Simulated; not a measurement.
# Y₃ScRu₄: a bulk modulus from differences

The structure comes from a generated guess, relaxed at this level; another structure or a mixture of phases may lie lower.

Computed with DFT PBE, scalar-relativistic, plane waves, PAW. Cutoff 420 eV, Γ-centred 8×8×8 mesh (8-atom cell), Gaussian smearing of 0.10 eV, no spin polarisation.

```
Y Sc Ru
1.0
    -3.35928    3.35928    3.35928
     3.35928   -3.35928    3.35928
     3.35928    3.35928   -3.35928
Y Sc Ru
3 1 4
Direct
  0.00000 0.50000 0.50000
  0.50000 0.00000 0.50000
  0.50000 0.50000 0.00000
  0.00000 0.00000 0.00000
  0.50000 0.50000 0.50000
  0.00000 0.00000 0.50000
  0.00000 0.50000 0.00000
  0.50000 0.00000 0.00000
```

The cell was set to several volumes, with shape and atoms relaxed at each where symmetry leaves them free. Pressure is positive in compression, and energies count from the lowest row. No row has a gap on its mesh.

| row | V (Å³/atom) | P (GPa) | ΔE (meV/atom) |
| --- | --- | --- | --- |
| 1 | 16.680 | 19.75 | 124.2 |
| 2 | 17.249 | ? | ? |
| 3 | 17.817 | 8.29 | 27.4 |
| 4 | 18.386 | 3.81 | 6.3 |
| 5 | 18.954 | -0.01 | 0.0 |
| 6 | 19.523 | -3.28 | 6.2 |
| 7 | 20.092 | -6.07 | 23.1 |
| 8 | 20.850 | -9.19 | 59.7 |

Problem. Find B = −V·ΔP/ΔV from rows 4 and 6 and from rows 1 and 3, and from the two its slope B′ and its value B0 at zero pressure.

Solution. Rows 4 and 6 give −(18.386 + 19.523)/2 × (-3.28 − (3.81))/(19.523 − 18.386) = 118.2 GPa at a mean pressure of 0.27 GPa. Rows 1 and 3 give −(16.680 + 17.817)/2 × (8.29 − (19.75))/(17.817 − 16.680) = 173.9 GPa at a mean pressure of 14.02 GPa. So B′ = (173.9 − 118.2)/(14.02 − (0.27)) = 4.05 and B0 = 118.2 − 4.05 × (0.27) = 117.1 GPa. A third-order Birch–Murnaghan fit to all the energies gives B0 = 117.9 GPa and B′ = 4.3.

Problem. Estimate the pressure and energy of row 2.

Solution. From row 5, V0 = 18.954 × (1 + (-0.01)/117.1) = 18.952 Å³/atom. Murnaghan's form P = (B0/B′)·[(V0/V)^B′ − 1] gives (117.1/4.05) × [(18.952/17.249)^4.05 − 1] = 13.42 GPa; the computed pressure is 13.55 GPa, so the estimate is off by -0.13 GPa. The work of compression from row 3, with the mean of the two pressures, gives ΔE = 27.4 + (13.42 + 8.29)/2 × (17.817 − 17.249)/160.2 × 1000 = 65.9 meV/atom (1 eV/Å³ = 160.2 GPa); the computed value is 65.6 meV/atom.

All volumes keep the k mesh of the relaxed cell. A later test with randomly moved atoms came back to the same energy, though modes that don't fit the test's cell weren't probed.

Wall time of the runs with 8 atoms in the input, where recorded: PBE single point (7 runs), 14 to 21 s each; PBE cell relaxation (2 runs), 60 to 70 s each. They ran on one thread of Arm Neoverse V1. Launch command: `dft run input.yaml --threads 1 --pin off --max-ram 2560MiB --backend cpu --events-out ev --progress --plain --runs-dir out`. The times give a sense of scale, and aren't a controlled comparison. The hosts were shared with other jobs. The program was a development build.
